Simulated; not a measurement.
SnS (rocksalt) (r2SCAN geometry), in the program:

```cif
data_structure
_symmetry_space_group_name_H-M 'Fm-3m'
_symmetry_Int_Tables_number 225
_cell_length_a 5.8071
_cell_length_b 5.8071
_cell_length_c 5.8071
_cell_angle_alpha 90.000
_cell_angle_beta 90.000
_cell_angle_gamma 90.000
_cell_volume 195.83
loop_
_atom_site_label
_atom_site_type_symbol
_atom_site_symmetry_multiplicity
_atom_site_Wyckoff_symbol
_atom_site_fract_x
_atom_site_fract_y
_atom_site_fract_z
_atom_site_occupancy
Sn1 Sn 4 a 0.00000 0.00000 0.00000 1
S1 S 4 b 0.50000 0.00000 0.00000 1
```

G0W0@r2SCAN with 268 empty bands, a screening cutoff of 180 eV and a 6×6×6 mesh (PAW, contour deformation) gives 0.512 eV over the mesh points, from an r2SCAN gap of 0.515 eV; it sums over 278 bands with 283 plane waves in the screening and a wave cutoff of 500 eV. The G0W0 figures hold for the stated bands, cutoff and mesh and aren't extrapolated. These are computed values for a spin-unpolarised cell that may be hypothetical; none is a measurement.

(1) Estimate the gap with empty bands 520, screening cutoff 260 eV.

(2) Estimate the gap with starting point HSE06, with them a wave cutoff of 420 eV.

(3) Another run gave a Kohn-Sham gap of 0.515 eV and a G0W0 gap of 0.644 eV, summing over 278 bands with 283 plane waves in the screening and a wave cutoff of 500 eV. What was changed?

Answers

(1) 0.448 eV (-0.064 eV), from a Kohn-Sham gap of 0.515 eV.

(2) 0.456 eV (-0.056 eV), from a Kohn-Sham gap of 0.423 eV.

(3) Frequency model Godby-Needs pole. Only the quasiparticle gap differs.

No spin-orbit coupling is included; it can move band edges with weight on the heavy atoms by tenths of an eV.

Timing: 4 timed runs behind this (inputs of 2 atoms) took 27 to 70 s of wall time each, on one NVIDIA H100 GPU, with 2 threads of AMD EPYC 7R13 (Zen 3). The hosts were shared, and the program was a development build.
